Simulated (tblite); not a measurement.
# SiGe at GFN2-xTB (tblite): moving one setting at a time

Which settings matter? One reference run, then one change at a time; some changes are unwise on purpose.

Program: tblite 0.8.0. Level of theory: GFN2-xTB (tblite), atoms fixed, no spin polarisation. These are calculated values, not measurements.

## (1) Starting point

The structure is trigonal, space group R-3m (No. 166). The conventional cell has a = 3.925 Å, b = 3.925 Å, c = 19.232 Å, α = 90.00°, β = 90.00°, γ = 120.00°. Si (site symmetry 3m) has 3 Si at 2.39 Å and 1 Ge at 2.40 Å in its first shell of neighbours. Ge (site symmetry 3m) is surrounded by 1 Si at 2.40 Å and 3 Ge at 2.42 Å.

Coordinates:

```
CELL_PARAMETERS angstrom
1.96272 1.13318 6.41060
-1.96272 1.13318 6.41060
0.00000 -2.26635 6.41060
ATOMIC_POSITIONS crystal
Si 0.18612 0.18612 0.18612
Ge 0.68898 0.68898 0.68898
Si 0.81388 0.81388 0.81388
Ge 0.31102 0.31102 0.31102
```

The structure type (ordered alloy on diamond lattice) is imposed and need not be the compound's stable one.

## (2) The reference run

run.py

```python
import json
from ase import Atoms
from ase.build import make_supercell
from ase.units import Bohr, GPa, Hartree
from tblite.interface import Calculator

atoms = Atoms(['Si', 'Ge', 'Si', 'Ge'],
              cell=[[1.96271849, 1.13317605, 6.41059761], [-1.96271849, 1.13317605, 6.41059761], [0.0, -2.2663521, 6.41059761]],
              scaled_positions=[[0.186118942, 0.186118942, 0.186118942], [0.688976973, 0.688976973, 0.688976973], [0.813881058, 0.813881058, 0.813881058], [0.311023027, 0.311023027, 0.311023027]],
              pbc=True)
cluster = make_supercell(atoms, [[3, -3, 0], [0, 3, -3], [1, 1, 1]])
calc = Calculator('GFN2-xTB', cluster.numbers, cluster.positions / Bohr, lattice=cluster.cell[:] / Bohr, periodic=cluster.pbc)
calc.set('temperature', 0.02 / Hartree)
calc.set('max-iter', 150)
res = calc.singlepoint()
levels = res.get('orbital-energies') * Hartree
nv = round(res.get('orbital-occupations').sum() / 2)
cells = len(cluster) // len(atoms)
out = {'energy_per_cell': res.get('energy') * Hartree / cells, 'homo': levels[nv - 1], 'lumo': levels[nv],
       'stress': (-res.get('virial') * Hartree / cluster.get_volume() / GPa).tolist(), 'charges': res.get('charges')[:len(atoms)].tolist(), 'electrons': 2 * nv / cells}
json.dump(out, open('results.json', 'w'))
for key, value in out.items():
    print(key, value)
```

Run with:

```console
> python run.py
```

Log:

```text
------------------------------------------------------------
  cycle        total energy    energy error   density error
------------------------------------------------------------
      1     -190.7371988866  -1.9161834E+02   1.0176913E+00
      2     -129.6892219211   6.1047977E+01   5.2291985E-01
      3    -0.4656489728085E-01   1.2964266E+02   1.3874575E+00
      4     -193.9568178662  -1.9391025E+02   3.4225396E-01
      5     -197.9151218289  -3.9583040E+00   9.9149512E-02
      6     -197.7398234583   1.7529837E-01   1.1051159E-01
      7     -198.0732480252  -3.3342457E-01   3.2303480E-02
      8     -198.0724801669   7.6785832E-04   3.1287364E-02
      9     -198.0826207748  -1.0140608E-02   2.9550441E-02
     10     -198.0869962150  -4.3754402E-03   2.8753744E-02
     11     -198.0889508017  -1.9545867E-03   2.8102970E-02
     12     -198.0929370738  -3.9862721E-03   1.7332790E-02
     13     -198.0967875867  -3.8505129E-03   3.8499414E-03
     14     -198.0973956443  -6.0805763E-04   3.0232105E-03
     15     -198.0978651505  -4.6950620E-04   3.3272392E-03
     16     -198.0978355561   2.9594486E-05   3.2746641E-03
     17     -198.0979414869  -1.0593080E-04   2.9806747E-03
     18     -198.0979492716  -7.7847303E-06   2.1868910E-03
     19     -198.0979597638  -1.0492235E-05   1.1545140E-03
     20     -198.0979626826  -2.9187457E-06   2.7277993E-04
     21     -198.0979630051  -3.2248877E-07   1.1140524E-04
     22     -198.0979632768  -2.7174787E-07   1.0138590E-04
     23     -198.0979638344  -5.5764127E-07   6.4047085E-05
     24     -198.0979640696  -2.3517669E-07   3.5839219E-05
     25     -198.0979641348  -6.5147191E-08   2.1817912E-05
     26     -198.0979641754  -4.0587310E-08   1.5729035E-06
------------------------------------------------------------

 total:                                  40.925 sec
energy_per_cell -199.6488953265518
homo -7.447121291935854
lumo -6.32535808721791
stress [[-1.2486045076934438, -1.2743796199709202e-05, -5.491301271676941e-08], [-1.2743796199905692e-05, -1.2486193832428254, 1.054314814121794e-09], [-5.4913012689206205e-08, 1.054314775970036e-09, -3.3538638847419713]]
charges [0.0898664911987797, -0.0898655760212394, 0.08986649119826458, -0.08986557602081506]
electrons 16.0
```

It took 41 s on 1 thread of Intel Xeon Platinum 8488C (Sapphire Rapids), shared host; peak memory 0.22 GiB.

Gap 1.12 eV; pressure -2.0 GPa. The 108 atoms of the cluster fold only a few k-points onto the zone centre, so gap and energy may not be converged in the cluster's size.

## (3) Change: accuracy = 0.01

run.py: that of step 2 with these lines changed.

```diff
@@ -14,2 +14,3 @@
 calc.set('max-iter', 150)
+calc.set('accuracy', 0.01)
 res = calc.singlepoint()
```

Run with:

```console
> python run.py
```

Log:

```text
------------------------------------------------------------
  cycle        total energy    energy error   density error
------------------------------------------------------------
      1     -190.7371988866  -1.9161834E+02   1.0176913E+00
      2     -129.6892219211   6.1047977E+01   5.2291985E-01
      3    -0.4656489728085E-01   1.2964266E+02   1.3874575E+00
      4     -193.9568178662  -1.9391025E+02   3.4225396E-01
      5     -197.9151218289  -3.9583040E+00   9.9149512E-02
      6     -197.7398234583   1.7529837E-01   1.1051159E-01
      7     -198.0732480252  -3.3342457E-01   3.2303480E-02
      8     -198.0724801669   7.6785832E-04   3.1287364E-02
      9     -198.0826207748  -1.0140608E-02   2.9550441E-02
     10     -198.0869962150  -4.3754402E-03   2.8753744E-02
     11     -198.0889508017  -1.9545867E-03   2.8102970E-02
     12     -198.0929370738  -3.9862721E-03   1.7332790E-02
     13     -198.0967875867  -3.8505129E-03   3.8499414E-03
     14     -198.0973956443  -6.0805763E-04   3.0232105E-03
     15     -198.0978651505  -4.6950620E-04   3.3272392E-03
     16     -198.0978355561   2.9594486E-05   3.2746641E-03
     17     -198.0979414869  -1.0593080E-04   2.9806747E-03
     18     -198.0979492716  -7.7847303E-06   2.1868910E-03
     19     -198.0979597638  -1.0492235E-05   1.1545140E-03
     20     -198.0979626826  -2.9187457E-06   2.7277993E-04
     21     -198.0979630051  -3.2248877E-07   1.1140524E-04
     22     -198.0979632768  -2.7174787E-07   1.0138590E-04
     23     -198.0979638344  -5.5764127E-07   6.4047085E-05
     24     -198.0979640696  -2.3517669E-07   3.5839219E-05
     25     -198.0979641348  -6.5147191E-08   2.1817912E-05
     26     -198.0979641754  -4.0587310E-08   1.5729035E-06
     27     -198.0979641755  -1.7382717E-10   1.2512440E-06
     28     -198.0979641755   2.2424729E-11   1.3022859E-06
     29     -198.0979641756  -1.3017143E-10   1.2837632E-06
     30     -198.0979641758  -1.2434498E-10   1.0114439E-06
     31     -198.0979641758  -1.2732926E-11   7.8994078E-07
     32     -198.0979641758   1.4210855E-13   8.6617672E-07
     33     -198.0979641758  -1.3926638E-12   8.7499167E-07
     34     -198.0979641758  -9.0949470E-13   2.7455941E-07
     35     -198.0979641758   1.2221335E-12   2.9124134E-07
     36     -198.0979641758   6.3096195E-12   2.6277177E-07
     37     -198.0979641758  -4.2632564E-13   3.0722487E-07
     38     -198.0979641758  -6.8212103E-12   1.6031866E-07
------------------------------------------------------------

 total:                                  55.033 sec
energy_per_cell -199.64889532697563
homo -7.4471250864649035
lumo -6.325351614764397
stress [[-1.2485832520911058, -1.2743574049627037e-05, -5.5691831033441426e-08], [-1.2743574049871208e-05, -1.2485981273853515, 1.5014166505246159e-09], [-5.569183100858501e-08, 1.5014166008084242e-09, -3.3538641026817912]]
charges [0.08987048475351701, -0.0898690511179956, 0.08987048467753386, -0.08986905106136936]
electrons 16.0
```

Wall time 56 s (1 thread of Intel Xeon Platinum 8488C (Sapphire Rapids), shared host); peak memory 0.21 GiB.

Against the reference run the gap moves by 0.00 eV and the energy by 0.0 meV/atom.

## (4) Change: temperature = 0.001

run.py: that of step 3 with these lines changed.

```diff
@@ -12,5 +12,4 @@
 calc = Calculator('GFN2-xTB', cluster.numbers, cluster.positions / Bohr, lattice=cluster.cell[:] / Bohr, periodic=cluster.pbc)
-calc.set('temperature', 0.02 / Hartree)
+calc.set('temperature', 0.001 / Hartree)
 calc.set('max-iter', 150)
-calc.set('accuracy', 0.01)
 res = calc.singlepoint()
```

Run with:

```console
> python run.py
```

Log:

```text
------------------------------------------------------------
  cycle        total energy    energy error   density error
------------------------------------------------------------
      1     -190.7371990658  -1.9161834E+02   1.0176913E+00
      2     -128.9069014030   6.1830298E+01   5.2570223E-01
      3      1.156449149521   1.3006335E+02   1.3911991E+00
      4     -193.5906260508  -1.9474708E+02   3.5495122E-01
      5     -197.8699736812  -4.2793476E+00   9.9485889E-02
      6     -197.7462458775   1.2372780E-01   1.1275974E-01
      7     -198.0210027676  -2.7475689E-01   4.4776077E-02
      8     -198.0734194302  -5.2416663E-02   3.1388634E-02
      9     -198.0756212058  -2.2017756E-03   3.0168191E-02
     10     -198.0858697942  -1.0248588E-02   2.8923699E-02
     11     -198.0897124005  -3.8426063E-03   2.7944876E-02
     12     -198.0912690141  -1.5566136E-03   2.6527657E-02
     13     -198.0932214547  -1.9524406E-03   1.2571745E-02
     14     -198.0974147191  -4.1932644E-03   3.0417479E-03
     15     -198.0978640569  -4.4933788E-04   3.0020846E-03
     16     -198.0978616040   2.4528879E-06   3.0539515E-03
     17     -198.0979300001  -6.8396020E-05   2.9242833E-03
     18     -198.0979480332  -1.8033186E-05   2.5326980E-03
     19     -198.0979539624  -5.9291224E-06   1.7262583E-03
     20     -198.0979627055  -8.7431435E-06   4.3883751E-04
     21     -198.0979629080  -2.0249806E-07   1.0577986E-04
     22     -198.0979632233  -3.1533557E-07   9.9540803E-05
     23     -198.0979635476  -3.2427400E-07   8.4043752E-05
     24     -198.0979640127  -4.6507637E-07   4.4769539E-05
     25     -198.0979641063  -9.3603575E-08   2.9898134E-05
     26     -198.0979641749  -6.8609666E-08   2.3988381E-06
------------------------------------------------------------

 total:                                  38.657 sec
energy_per_cell -199.64889532610312
homo -7.447120323734395
lumo -6.325361532107406
stress [[-1.2486196583495368, -1.2745125706656807e-05, -5.3114924018914224e-08], [-1.2745125706912113e-05, -1.2486345354646793, -6.121899580897743e-12], [-5.31149239927298e-08, -6.121944999972168e-12, -3.353866553146019]]
charges [0.08986583529013852, -0.08986121066494611, 0.08986583531844888, -0.08986121068148353]
electrons 16.0
```

Wall time 39 s (1 thread of Intel Xeon Platinum 8488C (Sapphire Rapids), shared host); peak memory 0.22 GiB.

Against the reference run the gap moves by 0.00 eV and the energy by 0.0 meV/atom.

## (5) Change: mixer-damping = 0.1

run.py: that of step 4 with these lines changed.

```diff
@@ -12,4 +12,5 @@
 calc = Calculator('GFN2-xTB', cluster.numbers, cluster.positions / Bohr, lattice=cluster.cell[:] / Bohr, periodic=cluster.pbc)
-calc.set('temperature', 0.001 / Hartree)
+calc.set('temperature', 0.02 / Hartree)
 calc.set('max-iter', 150)
+calc.set('mixer-damping', 0.1)
 res = calc.singlepoint()
```

Run with:

```console
> python run.py
```

Log:

```text
------------------------------------------------------------
  cycle        total energy    energy error   density error
------------------------------------------------------------
      1     -190.7371988866  -1.9161834E+02   1.0176913E+00
      2     -197.1356295561  -6.3984307E+00   6.5880571E-01
      3     -197.4447844966  -3.0915494E-01   2.6224070E-01
      4     -197.9469162112  -5.0213171E-01   9.3124656E-02
      5     -198.0428888479  -9.5972637E-02   7.9373505E-02
      6     -198.0934439814  -5.0555134E-02   3.6606020E-02
      7     -198.0908363322   2.6076493E-03   3.0518811E-02
      8     -198.0978747980  -7.0384659E-03   1.6811535E-03
      9     -198.0979471389  -7.2340856E-05   1.5445513E-03
     10     -198.0979640480  -1.6909130E-05   1.2614473E-04
     11     -198.0979641621  -1.1407909E-07   8.5540610E-05
     12     -198.0979641717  -9.6006829E-09   1.6869494E-05
------------------------------------------------------------

 total:                                  20.985 sec
energy_per_cell -199.64889532285835
homo -7.447099141271436
lumo -6.325343122180681
stress [[-1.248539931279863, -1.2744284722681555e-05, -5.48622164701379e-08], [-1.2744284722908733e-05, -1.2485548073737358, 9.862466098824744e-10], [-5.486221644471901e-08, 9.862465629197252e-10, -3.3537178981812334]]
charges [0.08983628795450634, -0.08985788542741707, 0.08983628795513812, -0.08985788542744466]
electrons 16.0
```

Wall time 21 s (1 thread of Intel Xeon Platinum 8488C (Sapphire Rapids), shared host); peak memory 0.22 GiB.

Against the reference run the gap moves by 0.00 eV and the energy by 0.0 meV/atom.

## (6) Change: charge = 2.0

run.py: that of step 5 with these lines changed.

```diff
@@ -11,6 +11,5 @@
 cluster = make_supercell(atoms, [[3, -3, 0], [0, 3, -3], [1, 1, 1]])
-calc = Calculator('GFN2-xTB', cluster.numbers, cluster.positions / Bohr, lattice=cluster.cell[:] / Bohr, periodic=cluster.pbc)
+calc = Calculator('GFN2-xTB', cluster.numbers, cluster.positions / Bohr, lattice=cluster.cell[:] / Bohr, charge=2.0, periodic=cluster.pbc)
 calc.set('temperature', 0.02 / Hartree)
 calc.set('max-iter', 150)
-calc.set('mixer-damping', 0.1)
 res = calc.singlepoint()
```

Run with:

```console
> python run.py
```

Log:

```text
------------------------------------------------------------
  cycle        total energy    energy error   density error
------------------------------------------------------------
      1     -189.5602242755  -1.9044136E+02   1.0269099E+00
      2     -126.3534564766   6.3206768E+01   5.4336765E-01
      3     -4.664825952788   1.2168863E+02   1.3904479E+00
      4     -193.6321888865  -1.8896736E+02   3.2790844E-01
      5     -197.3736281326  -3.7414392E+00   9.3757218E-02
      6     -197.1190865757   2.5454156E-01   1.0449026E-01
      7     -197.4681334350  -3.4904686E-01   3.0607168E-02
      8     -197.4619761086   6.1573264E-03   3.1812664E-02
      9     -197.4884227176  -2.6446609E-02   2.9224547E-02
     10     -197.4924471019  -4.0243843E-03   2.8507944E-02
     11     -197.4952194695  -2.7723676E-03   2.7660367E-02
     12     -197.4994837735  -4.2643040E-03   1.3566350E-02
     13     -197.5010781536  -1.5943801E-03   3.5484616E-03
     14     -197.5013530849  -2.7493133E-04   3.3179342E-03
     15     -197.5013380470   1.5037911E-05   3.5140330E-03
     16     -197.5014731501  -1.3510314E-04   3.4585089E-03
     17     -197.5015979468  -1.2479665E-04   3.2041828E-03
     18     -197.5017431468  -1.4520003E-04   2.1583527E-03
     19     -197.5017364488   6.6979948E-06   1.5827095E-03
     20     -197.5017389998  -2.5509737E-06   1.3201668E-03
     21     -197.5017487557  -9.7558737E-06   8.0537268E-04
     22     -197.5017559451  -7.1894177E-06   4.5511828E-04
     23     -197.5017573834  -1.4382744E-06   2.5166428E-04
     24     -197.5017578137  -4.3038489E-07   1.2958870E-04
     25     -197.5017579369  -1.2318134E-07   5.2895509E-05
     26     -197.5017580607  -1.2377225E-07   1.4453196E-05
------------------------------------------------------------

 total:                                  39.202 sec
energy_per_cell -199.04802144743954
homo -8.832197700943514
lumo -8.832197697889784
stress [[-1.5062440303572016, -1.754538374468723e-05, -2.917538328047544e-08], [-1.754538374485487e-05, -1.5062644286481164, -2.684242291986166e-08], [-2.9175383264692986e-08, -2.6842422966427176e-08, -3.3995989028475586]]
charges [0.10620924055694234, -0.06909732810803514, 0.10620881364764151, -0.06909735084175929]
electrons 15.925925925925926
```

It took 40 s on 1 thread of Intel Xeon Platinum 8488C (Sapphire Rapids), shared host; peak memory 0.22 GiB.

A charged periodic cell is another system, so nothing is compared.

## (7) Change: cluster = 1x1x1

run.py: that of step 6 with these lines changed.

```diff
@@ -10,4 +10,4 @@
               pbc=True)
-cluster = make_supercell(atoms, [[3, -3, 0], [0, 3, -3], [1, 1, 1]])
-calc = Calculator('GFN2-xTB', cluster.numbers, cluster.positions / Bohr, lattice=cluster.cell[:] / Bohr, charge=2.0, periodic=cluster.pbc)
+cluster = make_supercell(atoms, [[1, -1, 0], [0, 1, -1], [1, 1, 1]])
+calc = Calculator('GFN2-xTB', cluster.numbers, cluster.positions / Bohr, lattice=cluster.cell[:] / Bohr, periodic=cluster.pbc)
 calc.set('temperature', 0.02 / Hartree)
```

Run with:

```console
> python run.py
```

Log:

```text
------------------------------------------------------------
  cycle        total energy    energy error   density error
------------------------------------------------------------
      1     -20.11370450949  -2.0211609E+01   5.4433645E-01
      2     -17.59679816202   2.5169063E+00   4.0825154E-01
      3     -8.333121122932   9.2636770E+00   1.4349750E+00
      4     -8.100804699772   2.3231642E-01   1.4398627E+00
      5     -20.07200735293  -1.1971203E+01   4.5082689E-01
      6     -20.37191529383  -2.9990794E-01   2.6758579E-01
      7     -20.41564651643  -4.3731223E-02   2.6716438E-01
      8     -20.41403837722   1.6081392E-03   2.6292907E-01
      9     -20.42445156770  -1.0413190E-02   1.9908212E-01
     10     -20.49558149807  -7.1129930E-02   2.2955994E-01
     11     -20.49381844757   1.7630505E-03   2.5342432E-01
     12     -20.48216346207   1.1654985E-02   7.1880944E-02
     13     -20.50119602444  -1.9032562E-02   1.2516938E-02
     14     -20.50077649458   4.1952986E-04   1.7889057E-02
     15     -20.50067552012   1.0097446E-04   8.6481611E-03
     16     -20.50130663271  -6.3111259E-04   6.6674095E-03
     17     -20.50134146913  -3.4836424E-05   2.6619282E-03
     18     -20.50131417789   2.7291245E-05   3.4382343E-03
     19     -20.50133754785  -2.3369965E-05   4.1448439E-03
     20     -20.50134518507  -7.6372182E-06   4.2948676E-03
     21     -20.50135599085  -1.0805783E-05   4.7182975E-03
     22     -20.50137321192  -1.7221064E-05   2.2680415E-03
     23     -20.50137952562  -6.3137029E-06   1.1479263E-03
     24     -20.50138041595  -8.9032725E-07   8.3700832E-04
     25     -20.50138111844  -7.0248976E-07   4.6565217E-04
     26     -20.50138142920  -3.1075809E-07   1.3170445E-04
     27     -20.50138142299   6.2057808E-09   5.8719992E-05
     28     -20.50138142793  -4.9456155E-09   3.4759272E-05
     29     -20.50138142906  -1.1201813E-09   2.0242174E-05
     30     -20.50138143035  -1.2971846E-09   2.0590394E-05
     31     -20.50138143230  -1.9446382E-09   1.6106358E-05
------------------------------------------------------------

 total:                                   0.720 sec
energy_per_cell -185.95700139567532
homo -7.513582698116883
lumo -6.328732673797772
stress [[29.504886115825222, -4.847682792237415e-06, 5.5397175473720384e-08], [-4.847682792174951e-06, 29.504880483519656, -9.863716698468564e-08], [5.5397175533662834e-08, -9.863716686033792e-08, 4.192976194723754]]
charges [0.03222174065186567, -0.0322240468420386, 0.0322226166542022, -0.03222362452886818]
electrons 16.0
```

Run time: 1.2 s. Hardware: 1 thread of Intel Xeon Platinum 8488C (Sapphire Rapids), shared host; peak memory 0.09 GiB.

Against the reference run the gap moves by +0.06 eV and the energy by +3423.0 meV/atom. One cell at the zone centre alone can't describe the crystal.

## (8) What moved

| change | ends | gap (eV) | energy (meV/atom) | pressure (GPa) | time |
| --- | --- | --- | --- | --- | --- |
| none | converged | 1.12 | 0 | -2.0 | 41 s |
| accuracy = 0.01 | converged | 0.00 | 0.0 | 0.0 | 56 s |
| temperature = 0.001 | converged | 0.00 | 0.0 | 0.0 | 39 s |
| mixer-damping = 0.1 | converged | 0.00 | 0.0 | 0.0 | 21 s |
| charge = 2.0 | converged | – | – | – | 40 s |
| cluster = 1x1x1 | converged | +0.06 | +3423.0 | +23.0 | 1.2 s |

The first row holds values, the others changes from it. Keys are the program's: temperature in eV (tblite) or K (CP2K), cutoffs in Ry, CUTOFP in Å. Among the numerical settings, cluster = 1x1x1 moves the energy most (+3423.0 meV/atom). The runs test settings. The reference's gap and pressure are those of this cheap level and cell, not checked here against a higher level, and such methods can miss a gap or a metal outright.
